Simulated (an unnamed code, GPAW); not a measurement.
# A C7 chain between two Cu chains: relaxation, then transmission at several levels, part 2 of 3

Wanted: T(E) of a C7 chain between two Cu chains at a relaxed geometry in two programs, beside the unrelaxed structure.

GPAW 26.7.0 and the unnamed code; unnamed-code plane waves; relaxation of the junction with the lead ends held; PAW set soft_1 (the session's first sound run).

So far. Step 2 (Relaxation): The relaxation lowered the energy of the cell by 1.51 eV.

## (3) Plane-wave reference (PBE)

A plane-wave run comes first: its basis does not favour the atoms, so it serves as the reference for the orbital bases.

This step: unnamed-code plane waves; Landauer transmission by layers, zero bias; PAW set soft_1 (unnamed code).

input.yaml reads:

```yaml
crystal:
  lattice:
    - [9.0, 0.0, 0.0]
    - [0.0, 9.0, 0.0]
    - [0.0, 0.0, 36.473]
  atoms:
    - { symbol: Cu, position: [0.5, 0.5, 0.031530173] }
    - { symbol: Cu, position: [0.5, 0.5, 0.094590519] }
    - { symbol: Cu, position: [0.5, 0.5, 0.157650865] }
    - { symbol: Cu, position: [0.5, 0.5, 0.220711211] }
    - { symbol: Cu, position: [0.5082701158, 0.5956012435, 0.28238537] }
    - { symbol: Cu, position: [0.5012397843, 0.5089176943, 0.3441841317] }
    - { symbol: C, position: [0.5008345798, 0.49855772, 0.394047322] }
    - { symbol: C, position: [0.5015814943, 0.5016897186, 0.4289791911] }
    - { symbol: C, position: [0.5019397854, 0.5005080365, 0.4649055146] }
    - { symbol: C, position: [0.502247377, 0.4996985399, 0.5001294203] }
    - { symbol: C, position: [0.5030011904, 0.4987830974, 0.535357267] }
    - { symbol: C, position: [0.5036170969, 0.4982089755, 0.5712800185] }
    - { symbol: C, position: [0.5007399376, 0.4991233164, 0.6062155063] }
    - { symbol: Cu, position: [0.5102238032, 0.4954969426, 0.6560795593] }
    - { symbol: Cu, position: [0.5912446957, 0.4648726503, 0.7178887223] }
    - { symbol: Cu, position: [0.5, 0.5, 0.779288789] }
    - { symbol: Cu, position: [0.5, 0.5, 0.842349135] }
    - { symbol: Cu, position: [0.5, 0.5, 0.905409481] }
    - { symbol: Cu, position: [0.5, 0.5, 0.968469827] }
kpoints:
  mp_grid: { grid: [1, 1, 2] }
hamiltonian:
  xc: pbe
  pseudopotentials: { kind: paw, paw: { folder: soft_1 } }
scf:
  occupations: { method: fermi_dirac, width: 0.1 }
output:
  transmission:
    leads: [[0, 1]]
    e_range: [-2, 2]
    de: 0.025
    kmesh: [1, 1]
    reduced_basis: true
  write_potential: true
  write_density: true
  volumetric_format: npy
```

Launch:

```
> dft run input.yaml --threads 4 --pin off --max-ram 8192MiB --backend cpu --events-out ev --progress --plain --runs-dir out
```

Numbers of over 12 decimals in the logs are rounded to 6 here.

Log:

```text
[...]
Crystal: 19 atoms, lattice volume = 2954.313 Å³
Basis set: ecut = 420 eV, 57669 PW (Γ)
Bands: 154, of which v1, the nominal top of the filled ones, is band 128 counted from 1 (127 counted from 0)
Symmetry: 1 space group operations
[...]
k-points: 2
[...]
SCF iter   1: F=—  HF=-81247.113871 eV  |F-HF|=—  |Δ(HF+E_count)|=         —  Δρ=6.91e-2  dr2=2.40e2  ethr=3.10e-3  ⟨swp⟩=8.0  Hψ=1359  notcnv=0
[...]
SCF iter  19: F=-81227.220694 eV  HF=-81227.220694 eV  |F-HF|=3.85e-8  |Δ(HF+E_count)|=   8.32e-7  Δρ=1.51e-6  dr2=6.45e-8  ethr=3.91e-11  ⟨swp⟩=14.0  Hψ=1305  notcnv=0
SCF 1 converged in 19 iterations: F = -81227.220694 eV  dr2 = 6.45e-8
[...]
transmission: 46 of 276 steps passed
transmission: 92 of 276 steps passed
[...]
transmission: 276 of 276 steps passed
WARN: The output density's exchange-correlation potential varies sharply where the density is thin. Do not read a vacuum level from v_tot or v_xc, or from such a field of the output density. On a cell that repeats whose density bears no net charge and no dipole along the vacuum's axis use v_es (v_loc + v_h of the components); under efield.dipole_correction with no amplitude use v_es + v_field, which holds any externa [...]
SCF converged after 19 iterations
Free energy (F): -81227.220694 eV
[...]
Internal energy: -81226.653073 eV  (E = F + TS)
E sigma→0 (E₀):  -81226.936883 eV
Entropy (-TS):   -0.567621 eV (-29.875 meV/atom)
Fermi energy:    -3.844347 eV
[...]
--- Band table (eV) ---
  k-point 0: bands = [... 124 lower, -4.1330, -4.0809, -4.0795, -4.0531, -3.7282, -3.6898, -3.5002, -2.7559, ... 22 higher]
  k-point 1: bands = [... 124 lower, -4.1333, -4.0828, -4.0801, -4.0592, -3.7142, -3.6883, -3.5135, -2.7518, ... 22 higher]
--- Transmission ---
  basis      : 717 plane waves across, 46 finite elements along
  points     : 1, standing for a mesh of 1 x 1
  filling    : by the input's occupations and mesh, since the crystals that have channels conduct as metals do. If one of these is a semiconductor, that mesh has misplaced its level
  energies   : 161 from -2.000000 to 2.000000 eV about the Fermi level, 0.025000 eV apart; the leads are filled to 0.000000 eV, and channels, transmission and decay are at 0.000000 eV
  crystal 0  : Cu1, at the sites [0, 1], period 2.3000 Å, over 18.40 Å; its Hamiltonian steps by up to 38.5 meV: too much for a lead, lay more layers or, if its atoms are ordered, name the step of that order
    offset         : up to 0.0000 Å between an atom of the period and one for which it stands
    filled         : 141.5 meV over the level at which it is neutral
    channels       : 1.000000e0 a spin
    conductance    : 9.5835e13 S/m² at 300 K; may be off by some 0.0 % by where its bands' edges are placed, 37.0 % from the distance to neutral
  junction   : crystal 0 to crystal 0, 0.70 to 34.87 Å
    transmission   : 2.908738e-3 a spin
    error estimate : 3.908755e-7 a spin from the reduction of the transverse basis, at the most 3.339272e-3 at -1.750000 eV
    conductance    : 4.3651e11 S/m² at 300 K (4.3658e11 on every other energy)
    error estimate : 0.0 % from the energy spacing and 0.0 % from band edges of the leads and from resonances (wavevectors taken as independent; lower de), 0.8 % from the reduction of the transverse basis, 227.7 % from the steps of its leads' Hamiltonians or their offsets (lay more layers), 58.4 % from the distance to neutral
    resistance     : 2.2805e0 Ω µm² beyond half of each lead's own
```

Run time: 2.1 min. Hardware: 4 threads of Arm Neoverse V1, shared host; peak memory 4.3 GiB.

Reading the cycles: dr2 is the Hartree energy of the density residual (eV), the measure of convergence; HF is the Harris–Foulkes estimate of the energy, which meets the free energy F at convergence.

This step gave:

```yaml
free_energy: -81227.2207 eV
lead_level: 0 eV from the Fermi level
transmission_at_the_fermi_level_one_spin: 0.002909
open_channels_of_the_lead_at_the_fermi_level_one_spin: 1
step_of_the_potential_along_the_lead: 38.5 meV
offset_of_the_lead: 0 Å
filling_of_the_lead_less_its_bulk_value_in_size: 141.5 meV
conductance: 0.004563 G₀
```

One spin. The transmission, zone mean by energy, zero at the Fermi level:

```tsv
energy (eV)	transmission, zone mean
-2.000	0.0835
-1.900	0.0877
-1.800	0.0742
-1.750	1.40
-1.700	0.00475
-1.625	0.489
-1.600	0.270
-1.500	0.169
-1.400	0.129
-1.300	0.0261
-1.200	0.0394
-1.100	0.112
-1.000	0.269
-0.925	0.419
-0.900	0.365
-0.800	0.134
-0.700	0.0287
-0.600	0.0391
-0.500	0.00791
-0.400	0.00908
-0.300	0.0112
-0.200	0.00564
-0.100	0.00115
0.000	0.00291
0.100	0.0228
0.200	0.0162
0.300	0.00210
0.400	7.4e-4
0.500	3.6e-4
0.600	2.1e-4
0.700	1.4e-4
0.800	1.0e-4
0.900	8.0e-5
1.000	6.5e-5
1.100	5.5e-5
1.200	4.8e-5
1.300	4.4e-5
1.400	4.1e-5
1.500	3.8e-5
1.600	3.7e-5
1.700	3.5e-5
1.800	3.3e-5
1.900	3.0e-5
2.000	2.5e-5
```

One spin. The open channels, zone mean by energy, zero at the Fermi level:

energy (eV), open channels, zone mean and a bar from the least value:
```
   -2.000       1.00 
   -1.900       1.00 
   -1.800       3.00 ############
   -1.700       3.00 ############
   -1.600       3.00 ############
   -1.500       3.00 ############
   -1.400       3.00 ############
   -1.300       3.00 ############
   -1.200       3.00 ############
   -1.100       4.00 ##################
   -1.000       4.00 ##################
   -0.900       6.00 ##############################
   -0.800       6.00 ##############################
   -0.700       6.00 ##############################
   -0.600       6.00 ##############################
   -0.500       4.00 ##################
   -0.400       4.00 ##################
   -0.300       4.00 ##################
   -0.200       3.00 ############
   -0.100       1.00 
    0.000       1.00 
    0.100       1.00 
    0.200       1.00 
    0.300       1.00 
    0.400       1.00 
    0.500       1.00 
    0.600       1.00 
    0.700       1.00 
    0.800       1.00 
    0.900       1.00 
    1.000       1.00 
    1.100       1.00 
    1.200       1.00 
    1.300       1.00 
    1.400       1.00 
    1.500       1.00 
    1.600       1.00 
    1.700       1.00 
    1.800       1.00 
    1.900       1.00 
    2.000       1.00
```

Crystal 0, spin -, k parallel (0, 0); distinct values, listed up to 1.5 1/Å. The Im kz of the slowest decaying states by energy, zero at the Fermi level:

```tsv
energy (eV)	decay 1 (Å⁻¹)	decay 2 (Å⁻¹)	decay 3 (Å⁻¹)	decay 4 (Å⁻¹)
-2.000	0.332	0.332	0.670	1.11
-1.800	0.593	1.03	1.04	1.30
-1.600	0.499	0.942	0.944	1.28
-1.400	0.377	0.821	0.823	1.26
-1.200	0.178	0.648	0.649	1.25
-1.000	0.314	0.316	1.23	1.23
-0.800	1.21	1.21	1.22	1.34
-0.600	1.19	1.19	1.20	1.32
-0.400	0.565	0.565	1.17	1.18
-0.200	0.132	0.777	0.777	1.15
0.000	0.218	0.219	0.327	0.917
0.200	0.300	0.301	0.441	1.02
0.400	0.351	0.352	0.527	1.08
0.600	0.385	0.385	0.597	1.05
0.800	0.406	0.406	0.656	1.02
1.000	0.418	0.418	0.708	0.997
1.200	0.421	0.421	0.753	0.969
1.400	0.417	0.417	0.793	0.940
1.600	0.406	0.406	0.829	0.911
1.800	0.389	0.389	0.862	0.880
2.000	0.364	0.364	0.848	0.892
```

Crystal 0, spin -, k parallel (0, 0). The Re kz of states that move upwards by energy, zero at the Fermi level:

```tsv
energy (eV)	channel 1 (Å⁻¹)	channel 2 (Å⁻¹)	channel 3 (Å⁻¹)	channel 4 (Å⁻¹)	channel 5 (Å⁻¹)	channel 6 (Å⁻¹)
-2.0000	0.575	-	-	-	-	-
-1.7500	-1.16	-1.15	0.630	-	-	-
-1.5000	-0.908	-0.908	0.687	-	-	-
-1.2500	-0.744	-0.743	0.747	-	-	-
-1.0000	-0.602	-0.602	0.286	0.815	-	-
-0.7500	-0.469	-0.468	0.472	0.712	0.712	0.902
-0.5000	-0.329	-0.328	0.594	1.03	-	-
-0.2500	-0.143	-0.143	0.683	1.29	-	-
0.0000	0.750	-	-	-	-	-
0.2500	0.803	-	-	-	-	-
0.5000	0.849	-	-	-	-	-
0.7500	0.889	-	-	-	-	-
1.0000	0.927	-	-	-	-	-
1.2500	0.962	-	-	-	-	-
1.5000	0.995	-	-	-	-	-
1.7500	1.03	-	-	-	-	-
2.0000	1.06	-	-	-	-	-
```

The electrostatic potential energy of an electron (with the applied field's), less the Fermi level, planar mean oscillates, so the rows of the table below give means over windows of 1 Å about each position, cut where the curve ends. Its first 14 maxima inside the range that stand out by 2 % of the span (Å: eV): 2.3: 4.92, 4.7: 4.88, 6.9: 4.89, 9.2: 4.74, 11.4: 4.72, 13.6: 4.82, 15.0: 4.67, 16.3: 4.57, 17.7: 4.52, 18.8: 4.52, 20.1: 4.57, 21.4: 4.67, 22.9: 4.82, 25.1: 4.72. Its first 14 minima: 1.2: 3.46, 3.5: 3.44, 5.7: 3.46, 8.0: 3.35, 10.4: 3.37, 12.5: 3.26, 14.4: 4.08, 15.6: 4.06, 16.9: 3.94, 18.2: 3.95, 19.5: 3.93, 20.9: 4.05, 22.2: 4.08, 23.9: 3.26.

Electrostatic potential energy of an electron (with the applied field's), less the Fermi level, planar mean against z; means over each step:

```tsv
z (Å)	electrostatic potential energy of an electron (with the applied field's), less the Fermi level, planar mean (eV)
0	4.75
1	3.76
2	4.61
3	4.07
4	4.19
5	4.47
6	3.84
7	4.70
8	3.62
9	4.52
10	3.77
11	4.28
12	4.00
13	3.94
14	4.44
15	4.42
16	4.31
17	4.15
18	4.21
19	4.28
20	4.30
21	4.29
22	4.29
23	4.54
24	3.52
25	4.54
26	3.67
27	4.41
28	3.90
29	4.18
30	4.44
31	3.85
32	4.70
33	3.69
34	4.71
35	3.92
36	4.27
```

The valence density, planar mean oscillates, so the rows of the table below give means over windows of 2.33 Å about each position, cut where the curve ends. Its maxima inside the range that stand out by 2 % of the span (Å: e/Å³): 1.2: 0.342, 3.5: 0.334, 5.7: 0.332, 8.0: 0.341, 10.4: 0.333, 12.5: 0.343, 15.3: 0.0412, 23.9: 0.343, 26.1: 0.329, 28.4: 0.341, 30.8: 0.332, 33.0: 0.334, 35.3: 0.342. Its minima: 2.3: 0.0132, 4.7: 0.0130, 6.9: 0.0134, 9.2: 0.0129, 11.5: 0.0136, 13.4: 0.0217, 23.1: 0.0216, 24.9: 0.0137, 27.3: 0.0131, 29.6: 0.0134, 31.8: 0.0130, 34.1: 0.0132.

The valence density, planar mean by z; means over each step:

```tsv
z (Å)	valence density, planar mean (e/Å³)
1.17	0.101
3.50	0.101
5.83	0.101
8.16	0.101
10.48	0.102
12.82	0.104
15.14	0.0382
17.48	0.0381
19.80	0.0377
22.13	0.0346
24.46	0.102
26.80	0.103
29.12	0.102
31.45	0.102
33.79	0.102
36.12	0.148
```

The largest of the program's own error estimates on the conductance is 228 %. T at the Fermi level is 0.00291; the potential still steps by 38.5 meV from one lead period to the next, more than the program accepts for a lead, so the cell is too short for a firm reference, and the program's own error estimates apply.

## (4) Double-zeta polarised basis

The script solves lead and junction separately, takes H and S in the orbital basis, and joins semi-infinite leads through their self-energies; the dzp basis is the working standard.

This step: GPAW LCAO, PAW setups; Landauer transmission from Green's functions with principal layers (ASE), zero bias (GPAW 26.7.0).

run.py reads:

```python
import json
import numpy as np
from ase import Atoms
from ase.transport.calculators import TransportCalculator
from gpaw import GPAW, FermiDirac
from gpaw.lcao.tools import get_lcao_hamiltonian
from scipy.linalg import eigh

# The junction with lead layers at both ends, along the third cell vector
device = Atoms(
    ['Cu', 'Cu', 'Cu', 'Cu', 'Cu', 'Cu', 'C', 'C', 'C', 'C', 'C', 'C', 'C', 'Cu', 'Cu', 'Cu', 'Cu', 'Cu', 'Cu'],
    positions=[
        [4.50000, 4.50000, 1.15000],
        [4.50000, 4.50000, 3.45000],
        [4.50000, 4.50000, 5.75000],
        [4.50000, 4.50000, 8.05000],
        [4.57443, 5.36041, 10.29944],
        [4.51116, 4.58026, 12.55343],
        [4.50751, 4.48702, 14.37209],
        [4.51423, 4.51521, 15.64616],
        [4.51746, 4.50457, 16.95650],
        [4.52023, 4.49729, 18.24122],
        [4.52701, 4.48905, 19.52609],
        [4.53255, 4.48388, 20.83630],
        [4.50666, 4.49211, 22.11050],
        [4.59201, 4.45947, 23.92919],
        [5.32120, 4.18385, 26.18356],
        [4.50000, 4.50000, 28.42300],
        [4.50000, 4.50000, 30.72300],
        [4.50000, 4.50000, 33.02300],
        [4.50000, 4.50000, 35.32300]],
    cell=[[9.0, 0.0, 0.0], [0.0, 9.0, 0.0], [0.0, 0.0, 36.473]],
    pbc=True)

# One principal layer of the lead: the first 3 atoms of the device
lead = Atoms(
    ['Cu', 'Cu', 'Cu'],
    positions=[
        [4.50000, 4.50000, 1.15000],
        [4.50000, 4.50000, 3.45000],
        [4.50000, 4.50000, 5.75000]],
    cell=[[9.0, 0.0, 0.0], [0.0, 9.0, 0.0], [0.0, 0.0, 6.9]],
    pbc=True)

settings = dict(mode='lcao', basis='dzp', xc='PBE', h=0.2,
                occupations=FermiDirac(0.1), maxiter=250,
                mixer=dict(beta=0.1, nmaxold=8, weight=100.0),
                convergence=dict(density=0.0001))
energies = np.arange(-2, 2 + 1e-9, 0.025)
eta = 0.0001
n1, n2 = 1, 1
# k and -k transmit alike, so half of the mesh across the current serves
mesh = [(i, j) for i in range(n1) for j in range(n2) if (i, j) <= (-i % n1, -j % n2)]
weights = np.array([1 if (i, j) == (-i % n1, -j % n2) else 2 for i, j in mesh]) / (n1 * n2)

# [... helper functions left out ...]
fermi_lead = ground_state(lead, (1, 1, 16), 'lead.txt')
fermi_device = ground_state(device, (1, 1, 2), 'device.txt')
# [... loop over the mesh left out, but for ...]
        # Shift the lead onto the potential of the device's first layer
        shift = ((H[:, 0, 0] - H0[:, 0, 0]) / S0[0, 0]).real.mean()
# [...]
kT = 8.617333e-5 * 300
bias = [0.1, 0.2, 0.5, 1.0, 1.5, 2.0]
# [... integrals and printing left out ...]
```

Launch:

```
> OMP_NUM_THREADS=1 OPENBLAS_NUM_THREADS=1 python run.py
```

Log:

```text
basis functions: device 271, principal layer 45
Fermi level: lead -3.6828 eV, device -3.6920 eV; lead shifted by -0.0227 eV
largest coupling past the next layer 4.59e-05 eV, largest misfit of the first layer 0.061 eV
  E-E_F (eV)   T (one spin)  [channel counts left out]
    -2.000    4.7236e-02
    -1.975    4.9472e-02
    -1.950    5.2178e-02
    -1.925    5.5232e-02
    -1.900    5.8254e-02
    -1.875    6.0286e-02
    -1.850    5.9053e-02
    -1.825    4.9207e-02
    -1.800    1.4973e-02
    -1.775    5.4105e-02
    -1.750    8.8341e-03
    -1.725    1.8599e-03
    -1.700    2.5787e-02
    -1.675    3.7708e-01
    -1.650    3.1239e-01
    -1.625    2.0795e-01
[...]
1.825    4.6940e-06
     1.850    4.4791e-06
     1.875    4.2689e-06
     1.900    4.0628e-06
     1.925    3.8606e-06
     1.950    3.6619e-06
     1.975    3.4663e-06
     2.000    3.2737e-06
conductance at 300 K: 0.0039568 G0 a cell; thermopower -157.8 uV/K
current from the zero-bias T(E) at 0.1 V: 0.036865 uA
current from the zero-bias T(E) at 0.2 V: 0.11652 uA
current from the zero-bias T(E) at 0.5 V: 0.46271 uA
current from the zero-bias T(E) at 1.0 V: 0.62621 uA
current from the zero-bias T(E) at 1.5 V: 1.208 uA
current from the zero-bias T(E) at 2.0 V: 3.2815 uA
```

Numbers from this step:

```yaml
conductance: 0.003957 G₀
largest_coupling_past_the_next_principal_layer: 4.59e-5 eV
largest_misfit_of_the_first_principal_layer: 0.06064 eV
shift_that_aligns_the_lead: -0.02269 eV
basis_functions_of_the_junction: 271
basis_functions_of_a_principal_layer: 45
transmission_at_the_fermi_level_one_spin: 0.002357
```

One spin. Transmission, zone mean against energy, zero at the Fermi level:

```tsv
energy (eV)	transmission, zone mean
-2.000	0.0472
-1.900	0.0583
-1.875	0.0603
-1.800	0.0150
-1.775	0.0541
-1.700	0.0258
-1.675	0.377
-1.600	0.144
-1.500	0.0490
-1.400	0.0174
-1.300	0.00125
-1.200	0.0248
-1.100	0.0373
-1.000	0.0603
-0.900	0.117
-0.800	0.144
-0.775	0.168
-0.700	0.0219
-0.600	0.0135
-0.500	0.0125
-0.400	0.00646
-0.300	0.00697
-0.200	0.00941
-0.100	1.0e-3
0.000	0.00236
0.100	0.0216
0.125	0.0717
0.200	0.00890
0.300	0.00119
0.400	4.1e-4
0.500	1.9e-4
0.600	1.1e-4
0.700	6.7e-5
0.800	4.5e-5
0.900	3.2e-5
1.000	2.4e-5
1.100	1.8e-5
1.200	1.5e-5
1.300	1.2e-5
1.400	9.8e-6
1.500	8.2e-6
1.600	6.9e-6
1.700	5.9e-6
1.800	4.9e-6
1.900	4.1e-6
2.000	3.3e-6
```

Not self-consistent under bias; the bias window is split evenly. Table of current through one cell, from the zero-bias transmission by bias:

```tsv
bias (V)	current through one cell, from the zero-bias transmission (μA)
0.100	0.0369
0.200	0.117
0.500	0.463
1.000	0.626
1.500	1.21
2.000	3.28
```

Table of transmission of the three most open eigenchannels by energy, zero at the Fermi level:

```tsv
energy (eV)	channel 1	channel 2	channel 3
-2.000	0.0472	0	0
-1.900	0.0583	0	0
-1.800	0.0150	4.4e-10	0
-1.700	0.0142	0.0115	9.6e-5
-1.600	0.133	0.0108	9.0e-7
-1.500	0.0416	0.00736	3.0e-7
-1.400	0.0113	0.00610	2.6e-7
-1.300	0.00113	1.2e-4	1.8e-7
-1.200	0.0131	0.0117	2.0e-7
-1.100	0.0193	0.0180	2.9e-7
-1.000	0.0319	0.0284	4.6e-7
-0.900	0.0640	0.0526	6.4e-7
-0.800	0.0916	0.0526	4.2e-7
-0.700	0.0121	0.00988	4.5e-7
-0.600	0.00711	0.00640	7.4e-7
-0.500	0.00657	0.00597	4.4e-7
-0.400	0.00408	0.00238	1.0e-7
-0.300	0.00469	0.00228	3.7e-8
-0.200	0.00658	0.00282	5.6e-9
-0.100	1.0e-3	1.8e-11	0
0.000	0.00236	0	0
0.100	0.0216	0	0
0.200	0.00890	0	0
0.300	0.00119	0	0
0.400	4.1e-4	0	0
0.500	1.9e-4	0	0
0.600	1.1e-4	0	0
0.700	6.7e-5	0	0
0.800	4.5e-5	0	0
0.900	3.2e-5	0	0
```

At the Fermi level T is 0.00236 against 0.00291 in plane waves. Couplings past the next layer reach 4.6e-5 eV, small enough to drop; the matrix elements of the cell's first layer differ from the bulk lead's by up to 0.061 eV. That layer keeps its own values in the calculation, and only beyond it is the lead taken as perfect. The Fermi levels of lead and junction count from different zeros of potential, one for each periodic cell; with both set to zero, the small remaining shift is what aligns them. By hand: G = 0.003957 × 77.48 μS = 0.307 μS, a resistance of 3262 kΩ; at 0.1 V a linear junction would pass 0.0307 μA, and the integral over the bias window gives 0.0369 μA.

## (5) GPAW, szp: basis = "szp(dzp)"

The second zeta is dropped, the polarisation orbitals stay.

run.py, as its differences from that of step 4:

```diff
@@ -44,3 +44,3 @@
 
-settings = dict(mode='lcao', basis='dzp', xc='PBE', h=0.2,
+settings = dict(mode='lcao', basis='szp(dzp)', xc='PBE', h=0.2,
                 occupations=FermiDirac(0.1), maxiter=250,
```

Log:

```text
basis functions: device 171, principal layer 27
Fermi level: lead -3.7203 eV, device -4.2266 eV; lead shifted by -0.0196 eV
largest coupling past the next layer 4.61e-05 eV, largest misfit of the first layer 0.060 eV
  E-E_F (eV)   T (one spin)  channels
    -2.000    4.0468e-02    1.0000
    -1.975    4.6044e-02    1.0000
    -1.950    5.2883e-02    1.0000
[...]
1.975    3.1555e-06    1.0000
     2.000    3.0817e-06    1.0000
conductance at 300 K: 0.0067056 G0 a cell; thermopower -161.5 uV/K
current from the zero-bias T(E) at 0.1 V: 0.063228 uA
current from the zero-bias T(E) at 0.2 V: 0.17937 uA
current from the zero-bias T(E) at 0.5 V: 0.457 uA
current from the zero-bias T(E) at 1.0 V: 0.73125 uA
current from the zero-bias T(E) at 1.5 V: 1.7446 uA
current from the zero-bias T(E) at 2.0 V: 2.6685 uA
```

This step gave:

- conductance: 0.006706 G₀
- largest coupling past the next principal layer: 4.61e-5 eV
- largest misfit of the first principal layer: 0.06020 eV
- shift that aligns the lead: -0.01958 eV
- basis functions of the junction: 171
- basis functions of a principal layer: 27
- transmission at the Fermi level (one spin): 0.003144

The conductance, 0.00671 G₀, lies 69 % above that of the dzp run.

(Continued in part 3 of 3.)

[Logs are printed without paths, hosts, clocks, repeated set-up lines and the standing remarks that a program may print on its own settings, such as how far it seeks lower states.]

[Hosts, paths, dates, database ids (printed as entryN), source tags and the programs' standing remarks are cut or masked in the printed files.]
